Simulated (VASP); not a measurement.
# HfO₂: optical spectrum of independent particles, by functional and spin-orbit coupling

HfO₂, P4_2/nmc (no. 137), 6 atoms in the cell.

| Functional | Spin-orbit coupling | ε at zero frequency, electronic | Refractive index at 633 nm | Refractive index at 1064 nm | Direct gap on the mesh (eV) |
|---|---|---|---|---|---|
| PBE | no | 5.07 | 2.30 | 2.27 | 4.84 |
| LDA | no | 5.26 | 2.35 | 2.31 | 4.63 |
| PBEsol | no | 5.19 | 2.33 | 2.30 | 4.72 |
| r2SCAN | no | 4.61 | 2.19 | 2.16 | 5.37 |
| TB-mBJ | no | 3.91 | 2.00 | 1.99 | 6.47 |
| RPBE | no | 5.00 | 2.29 | 2.25 | 4.90 |
| PBE | yes | 5.11 | 2.31 | 2.28 | 4.80 |
| TB-mBJ | yes | 3.94 | 2.01 | 1.99 | 6.43 |

Limits: The 6×6×4 mesh is coarse for a spectrum: peaks stand apart that a denser mesh merges; rows 1, 2, 3, 4, 5, 6: spin-orbit coupling is left out, which can matter with atoms this heavy; the pull between electron and hole is left out; rows 1, 2, 3, 4, 6, 7: the onset follows the functional's gap, which semilocal functionals usually make too small; ε and the spectrum are means over the tensor's diagonal, which can differ by direction here.

## Input of the first row

INCAR:
```
ALGO = Normal ; CSHIFT = 0.1
EDIFF = 1E-7 ; ENCUT = 460
GGA = PE ; ISMEAR = 0
KPAR = 4 ; LASPH = True
LCHARG = False ; LOPTICS = True
LWAVE = True ; NBANDS = 54
NEDOS = 2000 ; PREC = Accurate
SIGMA = 0.02
```

KPOINTS:
```
k-points
0
Gamma
  6 6 4
```

POSCAR:
```
HfO2
1.0
    3.5580193300      0.0000000000      0.0000000000
    0.0000000000      3.5580193300      0.0000000000
    0.0000000000      0.0000000000      5.1718612100
Hf O
2 4
Direct
    0.0000000000      0.0000000000      0.0000000000
    0.5000000000      0.5000000000      0.5000000000
    0.0000000000      0.5000000000      0.1972078800
    0.5000000000      0.0000000000      0.3027921200
    0.5000000000      0.0000000000      0.8027921200
    0.0000000000      0.5000000000      0.6972078800
```

Commands:
```
cat potpaw_PBE.64/Hf_pv/POTCAR potpaw_PBE.64/O/POTCAR > POTCAR
mpirun -np 4 vasp_std > vasp.out
```

Changes of row 7 against the first:
```
- NBANDS = 54
+ NBANDS = 108
+ LSORBIT = True
+ MAGMOM = 18*0
+ GGA_COMPAT = False
- mpirun -np 4 vasp_std > vasp.out
+ mpirun -np 4 vasp_ncl > vasp.out
```

VASP 6.6.1 took 17 s on 4 cores (AMD EPYC 9R45 (Zen 5)), a shared host.
